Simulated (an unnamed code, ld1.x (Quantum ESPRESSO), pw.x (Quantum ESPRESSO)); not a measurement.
## pw.x on diamond Au: one setting changed

Potential: ultrasoft, ld1.x (Quantum ESPRESSO) 7.5, LDA (PW92); core [Xe] 4f14, reference 5d10 6s1 6p0; waves: 6s (bound): rcut 1.65, rcutus 2.30 bohr; 6s channel at 4.05 Ry: rcut 1.65, rcutus 2.30 bohr; 6p (bound, empty): rcut 3.05, rcutus 4.10 bohr; 6p channel at 0.25 Ry: rcut 3.05, rcutus 4.10 bohr; 5d (bound): rcut 1.85, rcutus 2.50 bohr; 5d channel at 0.5 Ry: rcut 1.85, rcutus 2.50 bohr; local part: all-electron potential smoothed inside 2.35 bohr (lloc = -2); core correction: a·sin(br)/r model core inside 1.14 bohr; augmentation: PSQ, inside the norm-conserving radii.

The reference run (k-mesh 8³, cutoffs 40/320 Ry, Fermi–Dirac 0.01 Ry, mixing_beta 0.4, conv_thr 1e-9, no spin) gives -0.36 GPa at 26.192 Å³/atom, where all-electron LAPW gives 0.38 GPa. This run, with its own iteration cap, changes k-mesh points per axis to 2.

```
&control
  calculation='scf', prefix='x', pseudo_dir='./', outdir='./tmp', tstress=.true., disk_io='none'
/
&system
  ibrav=0, nat=2, ntyp=1, ecutwfc=40, ecutrho=320, nbnd=20,
  occupations='smearing', smearing='fd', degauss=0.01
/
&electrons
  conv_thr=1e-09, mixing_beta=0.4, electron_maxstep=70
/
ATOMIC_SPECIES
Au 1.0 Au.UPF
CELL_PARAMETERS angstrom
  0.00000000 2.96977049 2.96977049
  2.96977049 0.00000000 2.96977049
  2.96977049 2.96977049 0.00000000
ATOMIC_POSITIONS crystal
Au 0.0000 0.0000 0.0000
Au 0.2500 0.2500 0.2500
K_POINTS automatic
2 2 2 0 0 0
```

```bash
pw.x < Au.scf.in > Au.scf.out
```

How does the run end?

It converges in 16 iterations; the free energy moves by +295.4 meV/atom and the pressure by -1.51 GPa.

```
Message from routine setup:
     using ibrav=0 with symmetry is DISCOURAGED, use correct ibrav instead
     lattice parameter (alat)  =       7.9366  a.u.
     unit-cell volume          =     353.5048 (a.u.)^3
     number of electrons       =        22.00
     number of Kohn-Sham states=           20
     kinetic-energy cutoff     =      40.0000  Ry
     charge density cutoff     =     320.0000  Ry
     scf convergence threshold =      1.0E-09
     Exchange-correlation= PW
     number of k points=     3  Fermi-Dirac smearing, width (Ry)=  0.0100
     iteration #  1     ecut=    40.00 Ry     beta= 0.40
     total energy              =    -171.46358518 Ry
     estimated scf accuracy    <       0.20870626 Ry
     iteration #  2     ecut=    40.00 Ry     beta= 0.40
     total energy              =    -171.51507400 Ry
     estimated scf accuracy    <       0.00513090 Ry
     iteration #  3     ecut=    40.00 Ry     beta= 0.40
     total energy              =    -171.52281317 Ry
     estimated scf accuracy    <       0.00906459 Ry
     [... 10 iterations left out ...]
     iteration # 14     ecut=    40.00 Ry     beta= 0.40
     total energy              =    -171.51792897 Ry
     estimated scf accuracy    <          3.3E-09 Ry
     iteration # 15     ecut=    40.00 Ry     beta= 0.40
     total energy              =    -171.51792897 Ry
     estimated scf accuracy    <          2.2E-09 Ry
     iteration # 16     ecut=    40.00 Ry     beta= 0.40
     the Fermi energy is     7.1832 ev
!    total energy              =    -171.51792896 Ry
     estimated scf accuracy    <          4.6E-10 Ry
     smearing contrib. (-TS)   =      -0.00743529 Ry
     The total energy is F=E-TS. E is the sum of the following terms:
     one-electron contribution =     -21.60140905 Ry
     hartree contribution      =      30.80462072 Ry
     xc contribution           =     -64.57036575 Ry
     ewald contribution        =    -116.14333959 Ry
     convergence has been achieved in  16 iterations
          total   stress  (Ry/bohr**3)                   (kbar)     P=      -18.73
     Message from routine punch:
     Nothing written, as per user request (disk_io='none')
```

The run took about 6.6 s on one core of a shared host (Neoverse-V2, 96 threads, 742 GiB, load 45).
